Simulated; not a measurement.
Computed with DFT PBE, scalar-relativistic, plane waves, PAW. Cutoff 420 eV, Γ-centred meshes of about 0.25 Å⁻¹ or finer for metals and 0.3 Å⁻¹ for insulators (2π included), Gaussian smearing. No spin polarisation.

These are static total energies at zero pressure.

Compare these two cells of CsNa4Mg3, each relaxed at this level.

A.

```
Cs Na Mg
1.0
     5.43748    0.00000    0.00000
     0.00000    5.43748    0.00000
     0.00000    0.00000   11.36967
Cs Na Mg
1 4 3
Direct
  0.00000 0.00000 0.00000
  0.00000 0.50000 0.32762
  0.50000 0.00000 0.32762
  0.00000 0.50000 0.67238
  0.50000 0.00000 0.67238
  0.00000 0.00000 0.50000
  0.50000 0.50000 0.13701
  0.50000 0.50000 0.86299
```

B.

```
Cs Na Mg
1.0
     3.47262    0.00000    0.00000
     0.00000    5.56785    0.00000
     0.00000    0.00000   15.05277
Cs Na Mg
1 4 3
Direct
  0.50000 0.50000 0.50000
  0.50000 0.00000 0.10616
  0.50000 0.00000 0.89384
  0.50000 0.50000 0.22649
  0.50000 0.50000 0.77351
  0.00000 0.50000 0.00000
  0.00000 0.00000 0.31249
  0.00000 0.00000 0.68751
```

Problem. Which form is favoured at zero pressure, and by what margin per atom?

Solution. B is lower, by 59 meV/atom. A has space group P4/mmm (No. 123), 42.0 Å³/atom and no gap on its mesh; B has space group Pmmm (No. 47), 36.4 Å³/atom and no gap. Counting all near atoms (those within 1.25 times the shortest distance at each site; a plus sign parts nearer from farther groups; a slash parts the counts of unlike sites), A has Cs 8+8, Na 4+5, Mg 1+4/8 and B has Cs 2+10, Na 11, Mg 8+4/14. The denser one is the lower, and pressure would at first widen the difference. Even the lower one lies +0.16 eV/atom against the reference forms of the elements (uncorrected), so neither is stable at this level. In A, Cs has 8 Mg at 4.15 Å and 8 Na at 4.61 Å; around Na lie 4 Mg at 3.35–3.48 Å, 5 Na at 3.84–3.92 Å and 2 Cs at 4.61 Å; around Mg on a site of symmetry 4/mmm lie 8 Na at 3.35 Å; 1 more site not described. In B, Cs has 2 Cs at 3.47 Å, 2 Na at 4.12 Å and 8 Mg at 4.33 Å; Na on its first site is surrounded by 5 Na at 3.20–3.47 Å and 6 Mg at 3.56–3.65 Å; Mg on a site of symmetry mmm has 2 Mg at 3.47 Å and 12 Na at 3.65–3.83 Å; 2 more sites not described. Both come from trial cells of a structure search, whose lowest cell (P-1, 39.8 Å³/atom) lies 58 meV/atom below the lower of the two.

Cells relaxed within their symmetry can be saddle points. Some candidate types were left out of the draw beforehand, so a known form may be missing.

Cost: 3 of the runs behind this (PBE cell relaxation; inputs of 8 atoms) took 2.1 to 6.6 min of wall time each, on one thread of Intel Xeon 6975P-C (Granite Rapids). Launch command: `dft run input.yaml --threads 1 --pin off --max-ram 2560MiB --backend cpu --events-out ev --progress --plain --runs-dir out`. The hosts were shared with other jobs. The program was a development build.
